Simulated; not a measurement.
NiS2, PdS2, PtS2: one prototype (fluorite), with Ni, Pd, Pt on the same site. Each was relaxed with r2SCAN, and the gaps are read on those cells (d direct, i indirect). The cells were built from prototypes, so some may not be known phases; spin polarisation is off.

| compound | a (Å) | gap, PBE (eV) | gap, r2SCAN (eV) |
| --- | --- | --- | --- |
| NiS2 | 5.679 | none (overlap 1.57) | none (overlap 1.62) |
| PdS2 | 5.956 | none (overlap 0.48) | none (overlap 0.48) |
| PtS2 | 5.952 | none (overlap 0.68) | none (overlap 0.75) |

From NiS2 to PdS2, a changes by +0.277 Å. From PdS2 to PtS2, a changes by -0.004 Å.

The runs are scalar-relativistic, without spin-orbit coupling.

Overlapping bands make a metal at that level, for which these meshes are coarse; small forces, stresses and energy differences are uncertain.

Cost: 12 timed runs behind this (inputs of 3 atoms) took 1.6 to 8.4 s of wall time each (median 3.5 s), on 2 threads of AMD EPYC 7R43 (Zen 3) or Arm Neoverse V1 (where recorded). Some hosts were shared, and the program was a development build.
